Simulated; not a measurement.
A plane-wave DFT run (scalar-relativistic PAW potentials unless the input names others): input and command.

```yaml
crystal:
  lattice:
    - [0.0, 3.6338, 3.6338]
    - [3.6338, 0.0, 3.6338]
    - [3.6338, 3.6338, 0.0]
  atoms:
    - { symbol: Sr, position: [0.0, 0.0, 0.0] }
    - { symbol: Te, position: [0.25, 0.25, 0.25] }
basis:
  ecutwfc: 420
kpoints:
  mp_grid: { grid: [6, 6, 6] }
hamiltonian:
  xc: pbesol
scf:
  occupations: { method: gaussian, width: 0.02 }
  mixing: { preconditioner: kerker }
output:
  forces: true
  eigenvalues: true
  stress: true
```

```bash
dft run input.yaml --threads 1 --pin off --max-ram 1228MiB --backend cpu --events-out ev --progress --plain --runs-dir out
```

Abridged log:
```
Pseudopotentials: kind: paw
Pseudopotential: Sr, paw, valence charge 10, recommended cutoff 420 eV (normal)
Pseudopotential: Te, paw, valence charge 16, recommended cutoff 420 eV (normal)
Functional definition: PBEsol
Crystal: 2 atoms, lattice volume = 95.965 Å³
Basis set: ecut = 420 eV, 1893 PW (Γ), exchange–correlation on 72×72×72 points (8 copies of the dense FFT grid, shifted against one another)
Bands: 17, of which v1, the nominal top of the filled ones, is band 13 counted from 1 (12 counted from 0)
Symmetry: 24 space group operations
Space group: F-43m (ITA 216), of the structure as read, at distance tolerance 4.6e-5 Å
k-points: 16 of 216 (time reversal used)
Initial density: superposition of atomic densities (neutral atoms: chi_scale 0, normalization atom), corrected by the library's trained network
Initial wavefunctions: pseudopotential atomic-orbital guess
Functional: x = pbesol(κ = 0.804, μ = 0.12345679), c = pbesol(β = 0.046)
SCF iter   1: F=—  HF=-10396.516659 eV  |F-HF|=—  |Δ(HF+E_count)|=         —  Δρ=1.56e-3  dr2=2.45e-3  ethr=1.77e-3  ⟨swp⟩=10.2  Hψ=1869  notcnv=0
SCF iter   2: F=—  HF=-10396.516958 eV  |F-HF|=—  |Δ(HF+E_count)|=   2.99e-4  Δρ=8.75e-4  dr2=1.09e-3  ethr=9.44e-6  ⟨swp⟩=3.6  Hψ=792  notcnv=0
SCF iter   3: F=—  HF=-10396.517091 eV  |F-HF|=—  |Δ(HF+E_count)|=   1.33e-4  Δρ=2.82e-4  dr2=2.47e-4  ethr=4.20e-6  ⟨swp⟩=2.1  Hψ=372  notcnv=0
SCF iter   4: F=—  HF=-10396.517172 eV  |F-HF|=—  |Δ(HF+E_count)|=   8.06e-5  Δρ=1.13e-4  dr2=2.40e-5  ethr=9.49e-7  ⟨swp⟩=2.0  Hψ=322  notcnv=0
SCF iter   5: F=—  HF=-10396.517202 eV  |F-HF|=—  |Δ(HF+E_count)|=   3.04e-5  Δρ=3.31e-5  dr2=1.68e-6  ethr=9.22e-8  ⟨swp⟩=2.0  Hψ=336  notcnv=0
SCF iter   6: F=—  HF=-10396.517208 eV  |F-HF|=—  |Δ(HF+E_count)|=   5.26e-6  Δρ=9.64e-6  dr2=1.03e-7  ethr=6.48e-9  ⟨swp⟩=2.1  Hψ=479  notcnv=0
SCF iter   7: F=-10396.517208 eV  HF=-10396.517208 eV  |F-HF|=4.10e-8  |Δ(HF+E_count)|=   6.72e-7  Δρ=2.38e-6  dr2=7.98e-9  ethr=3.85e-10  ⟨swp⟩=8.1  Hψ=1329  notcnv=0
SCF 1 converged in 7 iterations: F = -10396.517208 eV  dr2 = 7.98e-9
SCF converged after 7 iterations
Free energy (F): -10396.517208 eV
Harris-Foulkes:  -10396.517208 eV  (|F-HF|=4.10e-8)
Internal energy: -10396.517208 eV  (E = F + TS)
E sigma→0 (E₀):  -10396.517208 eV
Fermi energy:    4.695229 eV
--- Forces (eV/Å), atoms counted from 1 ---
  atom   1  Sr     0.00000000     0.00000000     0.00000000
  atom   2  Te     0.00000000     0.00000000     0.00000000
--- Stress (GPa, compression-positive) ---
        0.956132       0.000000       0.000000
        0.000000       0.956132       0.000000
        0.000000       0.000000       0.956132
  P = ⅓ Tr σ = 0.9561 GPa (9.561 kbar)
```

Apart from outputs and empty bands, the input differs from a reference run on usual settings in scf.mixing.preconditioner: not typed → "kerker". The reference, at the same geometry (not necessarily relaxed), gave pressure 0.96 GPa, largest force 0.000 eV/Å, gap on the mesh 2.79 eV. This run converged in 7 SCF iterations (reference: 6) with an energy at zero smearing within 0.01 meV/atom of the reference's, pressure 0.96 GPa, largest force 0.000 eV/Å, gap on the mesh 2.79 eV.

Of two timed runs behind this (inputs of 2 atoms), the shorter took 5.2 s of wall time and the longer 5.3 s, on one thread (processor not recorded). Among them: PBEsol single point, 5.2 s. The program was a development build.
